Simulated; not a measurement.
**Au, A15: geometry optimisation**

Method: DFT, PBEsol, plane waves (420 eV) with PAW, scalar-relativistic. (PAW data from PBE, frozen cores regenerated.)

k-point mesh 5×5×5, Fermi-Dirac smearing 0.1 eV, no spin polarisation. Cell and atoms relax.

Starting structure:

```yaml
crystal:
  lattice:
    - [5.1382604225, 0.0, 0.0]
    - [0.0, 5.1382604225, 0.0]
    - [0.0, 0.0, 5.1382604225]
  atoms:
    - { symbol: Au, position: [0.0, 0.0, 0.0] }
    - { symbol: Au, position: [0.5, 0.5, 0.5] }
    - { symbol: Au, position: [0.25, 0.0, 0.5] }
    - { symbol: Au, position: [0.75, 0.0, 0.5] }
    - { symbol: Au, position: [0.5, 0.25, 0.0] }
    - { symbol: Au, position: [0.5, 0.75, 0.0] }
    - { symbol: Au, position: [0.0, 0.5, 0.25] }
    - { symbol: Au, position: [0.0, 0.5, 0.75] }
hamiltonian:
  xc: pbesol
  pseudopotentials:
    kind: paw
    paw:
      Au: "pseudopotentials/Au.paw"
basis:
  ecutwfc: 420
  fft_grid_basis: typed
kpoints:
  mp_grid: { grid: [5, 5, 5], shift: [0, 0, 0] }
magnetization:
  spin_polarized: false
scf:
  occupations: { method: fermi_dirac, width: 0.1 }
relax:
  max_steps: 60
  f_tol: 0.01
  cell: {}
```

Question: What cell does the relaxation end in?

Answer: Pm-3n with a = 5.200 Å; 17.58 Å³ per atom against 16.96 at the start (3.7 %).

Question: How much energy does the relaxation gain?

Answer: 11.9 meV per atom.

Time and hardware: the PBEsol relaxation behind this (8 atoms in its input) took 9.3 s (wall time) on 4 threads of Intel Xeon Platinum 8175M (Skylake/Cascade Lake), with a peak memory of 0.71 GiB. Command: `dft run input.yaml --threads 4 --pin off --max-ram 8192MiB --backend cpu --events-out ev --progress --plain --runs-dir out`. The host was shared with other jobs. The program was a development build.
